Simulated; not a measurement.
Method: DFT PBE, scalar-relativistic, plane waves, PAW. Cutoff 420 eV, Γ-centred meshes of about 0.25 Å⁻¹ or finer for metals and 0.3 Å⁻¹ for insulators (2π included), Gaussian smearing. No spin polarisation.

All energies are static (0 K, no zero-point motion).

Two relaxed structures of NbS2F:

1.

```cif
data_structure
_symmetry_space_group_name_H-M 'P4/mmm'
_symmetry_Int_Tables_number 123
_cell_length_a 4.7628
_cell_length_b 4.7628
_cell_length_c 4.1157
_cell_angle_alpha 90.000
_cell_angle_beta 90.000
_cell_angle_gamma 90.000
_cell_volume 93.36
loop_
_atom_site_label
_atom_site_type_symbol
_atom_site_symmetry_multiplicity
_atom_site_Wyckoff_symbol
_atom_site_fract_x
_atom_site_fract_y
_atom_site_fract_z
_atom_site_occupancy
Nb1 Nb 1 a 0.00000 0.00000 0.00000 1
S1 S 2 f 0.00000 0.50000 0.00000 1
F1 F 1 b 0.00000 0.00000 0.50000 1
```

2.

```cif
data_structure
_symmetry_space_group_name_H-M 'Amm2'
_symmetry_Int_Tables_number 38
_cell_length_a 4.1606
_cell_length_b 9.4955
_cell_length_c 10.1835
_cell_angle_alpha 90.000
_cell_angle_beta 90.000
_cell_angle_gamma 90.000
_cell_volume 402.32
loop_
_atom_site_label
_atom_site_type_symbol
_atom_site_symmetry_multiplicity
_atom_site_Wyckoff_symbol
_atom_site_fract_x
_atom_site_fract_y
_atom_site_fract_z
_atom_site_occupancy
Nb1 Nb 2 a 0.00000 0.50000 0.98210 1
Nb2 Nb 2 a 0.00000 0.50000 0.45309 1
S1 S 2 b 0.50000 0.50000 0.56157 1
S2 S 2 a 0.00000 0.50000 0.23456 1
S3 S 4 d 0.00000 0.74417 0.99259 1
F1 F 2 b 0.50000 0.50000 0.98568 1
F2 F 2 a 0.00000 0.50000 0.79783 1
```

**Question.** Which is lower in energy, and by how much?

**Answer.** Cell 2 is lower, by 14 meV/atom. Cell 1 has space group P4/mmm (No. 123), 23.3 Å³/atom and no gap on its mesh; cell 2 has space group Amm2 (No. 38), 25.1 Å³/atom and a gap of 0.08 eV. Counting F or S atoms around Nb (for each partner element, those within 1.25 times its shortest distance or 1.15 times the sum of covalent radii, where it is the nearest in units of that sum or under 1.3; a slash parts the counts of unlike sites), cell 1 has Nb 6 and cell 2 has Nb 5/6. The lower one is the more open, so pressure narrows the difference. Both come from trial cells of a structure search, whose lowest cell (Cm, 32.9 Å³/atom) lies 48 meV/atom below the lower of the two.

The k mesh leaves some 4 meV/atom of noise in the energy of each metallic cell. Kohn–Sham gaps at this level usually fall short of measured ones. Small gaps are read on the mesh alone, and bands can cross between its points. Cells relaxed within their symmetry can be saddle points. Some structure types and database cells were kept out of the candidates from the start, so a known form may be missing.

Cost: 3 of the runs behind this (PBE cell relaxation; inputs of 4 to 8 atoms) needed 35 s to 5.3 min of wall time each, on one thread of Arm Neoverse V1. Launch command: `dft run input.yaml --threads 1 --pin off --max-ram 2560MiB --backend cpu --events-out ev --progress --plain --runs-dir out`. The hosts were shared with other jobs. The program was a development build.
